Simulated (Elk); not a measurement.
Eigenvalues along a path: a virtual crystal with nuclear charges 81.88, 52.12

```
cell (Å)
  3.5511 0.0000 0.0000
  0.0000 3.5511 0.0000
  0.0000 0.0000 3.5511
atom  nuclear charge  fractional position
  1  81.88  0.0000 0.0000 0.0000
  2  52.12  0.5000 0.5000 0.5000
```

The cell is a prototype at a set volume, not relaxed; it needn't be the stable phase.

Level of theory: DFT with LDA, with spin–orbit coupling, in Elk 11.2.3 (with local patches); a Γ-centred 10×10×10 k mesh, Fermi–Dirac smearing of 0.054 eV, R·Kmax = 7.5, lmax = 8, sphere radii Z=81.88 2.40, Z=52.12 2.40 bohr, no spin polarisation. all-electron APW+lo with Dirac cores.

This run: nuclear charges 81.88 and 52.12.

Fractional nuclear charges stand for the mean of neighbouring elements (virtual-crystal approximation).

Elk adds spin–orbit coupling in a second variation, which leaves splittings of heavy p states low (gaps of thallium halides came out 0.2 eV above those of Dirac's equation). Elk's basis wasn't converged run by run.

Path points, in fractions of the reciprocal vectors: Γ (0.000, 0.000, 0.000), X (0.000, 0.500, 0.000), M (0.500, 0.500, 0.000), R (0.500, 0.500, 0.500). The distance column jumps between branches of the path. Levels in eV from the Fermi level; bands 11 to 38, counted from the lowest band of the run. The gap is zero.

```
# k(1/Å) point b11 b12 b13 b14 b15 b16 b17 b18 b19 b20 b21 b22 b23 b24 b25 b26 b27 b28 b29 b30 b31 b32 b33 b34 b35 b36 b37 b38
0.000 Γ -17.86 -17.86 -17.86 -17.86 -15.43 -15.43 -15.43 -15.43 -15.24 -15.24 -15.18 -15.18 -5.48 -5.48 -3.36 -3.36 -2.17 -2.17 -2.17 -2.17 3.66 3.66 3.66 3.66 6.29 6.29 8.95 8.95
0.177 - -17.85 -17.85 -17.84 -17.84 -15.42 -15.42 -15.42 -15.42 -15.25 -15.25 -15.06 -15.06 -6.09 -6.09 -3.14 -3.14 -2.03 -2.03 -2.03 -2.03 3.72 3.72 4.31 4.31 5.83 5.83 8.14 8.14
0.354 - -17.85 -17.85 -17.83 -17.83 -15.43 -15.43 -15.40 -15.40 -15.27 -15.27 -14.70 -14.70 -7.40 -7.40 -2.67 -2.67 -1.66 -1.66 -1.61 -1.61 3.91 3.91 4.41 4.41 5.82 5.82 6.84 6.84
0.531 - -17.85 -17.85 -17.82 -17.82 -15.43 -15.43 -15.38 -15.38 -15.29 -15.29 -14.12 -14.12 -8.85 -8.85 -2.01 -2.01 -1.07 -1.07 -0.97 -0.97 2.98 2.98 4.20 4.20 4.57 4.57 5.28 5.28
0.708 - -17.86 -17.86 -17.82 -17.82 -15.44 -15.44 -15.36 -15.36 -15.31 -15.31 -13.42 -13.42 -10.13 -10.13 -1.24 -1.24 -0.32 -0.32 -0.24 -0.24 1.58 1.58 3.16 3.16 3.96 3.96 4.51 4.51
0.885 X -17.85 -17.85 -17.81 -17.81 -15.43 -15.43 -15.34 -15.34 -15.31 -15.31 -12.97 -12.97 -10.78 -10.78 -0.72 -0.72 0.16 0.16 0.44 0.44 0.55 0.55 2.47 2.47 3.36 3.36 4.67 4.67
1.062 - -17.85 -17.85 -17.82 -17.82 -15.44 -15.44 -15.36 -15.36 -15.32 -15.32 -12.83 -12.83 -10.66 -10.66 -1.74 -1.74 -0.84 -0.84 -0.05 -0.05 1.71 1.71 2.86 2.86 3.65 3.65 5.32 5.32
1.239 - -17.85 -17.85 -17.83 -17.83 -15.47 -15.47 -15.38 -15.38 -15.30 -15.30 -12.43 -12.43 -10.29 -10.29 -3.49 -3.49 -2.51 -2.51 -0.06 -0.06 2.50 2.50 3.45 3.45 4.14 4.14 6.95 6.95
1.415 - -17.84 -17.84 -17.83 -17.83 -15.51 -15.51 -15.38 -15.38 -15.26 -15.26 -11.86 -11.86 -9.67 -9.67 -5.08 -5.08 -4.27 -4.27 0.05 0.05 3.16 3.16 4.10 4.10 4.63 4.63 8.05 8.05
1.592 - -17.86 -17.86 -17.83 -17.83 -15.55 -15.55 -15.38 -15.38 -15.23 -15.23 -11.28 -11.28 -8.83 -8.83 -6.28 -6.28 -5.84 -5.84 0.15 0.15 3.72 3.72 4.72 4.72 5.20 5.20 7.47 7.47
1.769 M -17.86 -17.86 -17.82 -17.82 -15.56 -15.56 -15.37 -15.37 -15.22 -15.22 -11.01 -11.01 -8.16 -8.16 -6.81 -6.81 -6.73 -6.73 0.19 0.19 3.97 3.97 5.04 5.04 5.60 5.60 6.94 6.94
1.978 - -17.85 -17.85 -17.83 -17.83 -15.54 -15.54 -15.38 -15.38 -15.24 -15.24 -11.45 -11.45 -8.75 -8.75 -6.58 -6.58 -5.29 -5.29 0.11 0.11 3.59 3.59 4.58 4.58 5.36 5.36 7.48 7.48
2.186 - -17.84 -17.84 -17.83 -17.83 -15.49 -15.49 -15.39 -15.39 -15.27 -15.27 -12.52 -12.52 -8.76 -8.76 -6.02 -6.02 -2.87 -2.87 -0.29 -0.29 2.65 2.65 4.21 4.21 5.67 5.67 7.74 7.74
2.395 - -17.84 -17.84 -17.84 -17.84 -15.44 -15.44 -15.41 -15.41 -15.31 -15.31 -13.63 -13.63 -8.22 -8.22 -5.17 -5.17 -1.08 -1.08 -0.31 -0.31 1.72 1.72 4.74 4.74 6.32 6.32 6.74 6.74
2.603 - -17.85 -17.85 -17.83 -17.83 -15.42 -15.42 -15.41 -15.41 -15.30 -15.30 -14.48 -14.48 -7.31 -7.31 -4.16 -4.16 -1.82 -1.82 -0.28 -0.28 3.21 3.21 5.08 5.08 5.78 5.78 6.18 6.18
2.812 - -17.85 -17.85 -17.85 -17.85 -15.43 -15.43 -15.42 -15.42 -15.25 -15.25 -15.01 -15.01 -6.19 -6.19 -3.36 -3.36 -2.25 -2.25 -1.54 -1.54 3.97 3.97 4.35 4.35 5.56 5.56 7.67 7.67
3.021 Γ -17.86 -17.86 -17.86 -17.86 -15.43 -15.43 -15.43 -15.43 -15.24 -15.24 -15.18 -15.18 -5.48 -5.48 -3.36 -3.36 -2.17 -2.17 -2.17 -2.17 3.66 3.66 3.66 3.66 6.29 6.29 8.95 8.95
3.239 - -17.85 -17.85 -17.85 -17.85 -15.43 -15.43 -15.42 -15.42 -15.26 -15.26 -14.99 -14.99 -6.21 -6.21 -3.36 -3.36 -2.49 -2.49 -1.29 -1.29 4.19 4.19 4.24 4.24 5.47 5.47 7.62 7.62
3.458 - -17.84 -17.84 -17.83 -17.83 -15.43 -15.43 -15.38 -15.38 -15.31 -15.31 -14.40 -14.40 -7.23 -7.23 -3.85 -3.85 -3.15 -3.15 0.56 0.56 3.46 3.46 5.27 5.27 5.60 5.60 5.97 5.97
3.677 - -17.84 -17.84 -17.83 -17.83 -15.44 -15.44 -15.37 -15.37 -15.36 -15.36 -13.46 -13.46 -7.94 -7.94 -4.37 -4.37 -3.75 -3.75 -0.06 -0.06 3.03 3.03 4.04 4.04 4.45 4.45 7.70 7.70
3.896 - -17.84 -17.84 -17.83 -17.83 -15.48 -15.48 -15.37 -15.37 -15.32 -15.32 -12.28 -12.28 -8.26 -8.26 -4.67 -4.67 -4.10 -4.10 -2.09 -2.09 1.22 1.22 2.01 2.01 5.10 5.10 9.90 9.90
4.115 - -17.84 -17.84 -17.83 -17.83 -15.53 -15.53 -15.32 -15.32 -15.28 -15.28 -11.20 -11.20 -7.98 -7.98 -4.65 -4.65 -4.12 -4.12 -3.65 -3.65 -0.52 -0.52 0.25 0.25 2.64 2.64 12.48 12.48
4.334 - -17.84 -17.84 -17.84 -17.84 -15.56 -15.56 -15.28 -15.28 -15.26 -15.26 -10.67 -10.67 -7.02 -7.02 -4.41 -4.41 -4.25 -4.25 -3.83 -3.83 -1.97 -1.97 -1.13 -1.13 -0.18 -0.18 15.47 15.47
4.553 R -17.84 -17.84 -17.84 -17.84 -15.58 -15.58 -15.26 -15.26 -15.26 -15.26 -10.56 -10.56 -6.49 -6.49 -4.13 -4.13 -3.56 -3.56 -3.56 -3.56 -3.07 -3.07 -1.77 -1.77 -1.77 -1.77 17.35 17.35
4.761 - -17.84 -17.84 -17.83 -17.83 -15.56 -15.56 -15.27 -15.27 -15.26 -15.26 -10.65 -10.65 -6.95 -6.95 -4.51 -4.51 -4.37 -4.37 -3.55 -3.55 -2.18 -2.18 -0.91 -0.91 -0.46 -0.46 15.42 15.42
4.970 - -17.84 -17.84 -17.83 -17.83 -15.54 -15.54 -15.32 -15.32 -15.28 -15.28 -10.99 -10.99 -8.10 -8.10 -4.82 -4.82 -4.28 -4.28 -3.16 -3.16 -1.44 -1.44 1.06 1.06 1.99 1.99 12.50 12.50
5.178 - -17.84 -17.84 -17.83 -17.83 -15.51 -15.51 -15.35 -15.35 -15.31 -15.31 -11.59 -11.59 -9.24 -9.24 -4.38 -4.38 -3.55 -3.55 -2.49 -2.49 -0.45 -0.45 3.10 3.10 4.71 4.71 9.77 9.77
5.387 - -17.84 -17.84 -17.83 -17.83 -15.48 -15.48 -15.35 -15.35 -15.33 -15.33 -12.25 -12.25 -10.10 -10.10 -3.28 -3.28 -2.41 -2.41 -1.58 -1.58 0.76 0.76 3.88 3.88 6.10 6.10 7.37 7.37
5.595 - -17.85 -17.85 -17.82 -17.82 -15.45 -15.45 -15.35 -15.35 -15.33 -15.33 -12.77 -12.77 -10.61 -10.61 -1.78 -1.78 -1.01 -1.01 -0.51 -0.51 1.77 1.77 2.69 2.69 4.34 4.34 5.48 5.48
5.804 X -17.85 -17.85 -17.81 -17.81 -15.43 -15.43 -15.34 -15.34 -15.31 -15.31 -12.97 -12.97 -10.78 -10.78 -0.72 -0.72 0.16 0.16 0.44 0.44 0.55 0.55 2.47 2.47 3.36 3.36 4.67 4.67
7.055 R -17.84 -17.84 -17.84 -17.84 -15.58 -15.58 -15.26 -15.26 -15.26 -15.26 -10.56 -10.56 -6.49 -6.49 -4.13 -4.13 -3.56 -3.56 -3.56 -3.56 -3.07 -3.07 -1.77 -1.77 -1.77 -1.77 17.35 17.35
7.276 - -17.83 -17.83 -17.83 -17.83 -15.56 -15.56 -15.27 -15.27 -15.26 -15.26 -10.64 -10.64 -6.89 -6.89 -4.77 -4.77 -4.73 -4.73 -3.27 -3.27 -1.74 -1.74 -0.72 -0.72 -0.65 -0.65 14.70 14.70
7.497 - -17.85 -17.85 -17.83 -17.83 -15.55 -15.55 -15.33 -15.33 -15.26 -15.26 -10.81 -10.81 -7.55 -7.55 -5.85 -5.85 -5.79 -5.79 -2.14 -2.14 0.28 0.28 1.35 1.35 1.37 1.37 11.14 11.14
7.719 - -17.86 -17.86 -17.84 -17.84 -15.56 -15.56 -15.37 -15.37 -15.24 -15.24 -10.95 -10.95 -8.00 -8.00 -6.56 -6.56 -6.48 -6.48 -0.65 -0.65 2.56 2.56 3.57 3.57 3.83 3.83 8.25 8.25
7.940 M -17.86 -17.86 -17.82 -17.82 -15.56 -15.56 -15.37 -15.37 -15.22 -15.22 -11.01 -11.01 -8.16 -8.16 -6.81 -6.81 -6.73 -6.73 0.19 0.19 3.97 3.97 5.04 5.04 5.60 5.60 6.94 6.94
```

The Elk run behind this (2 atoms in its input) took 4 min on one thread of Arm Neoverse N1. Command: `OMP_NUM_THREADS=1 elk`. The host was shared, so the time is rough.
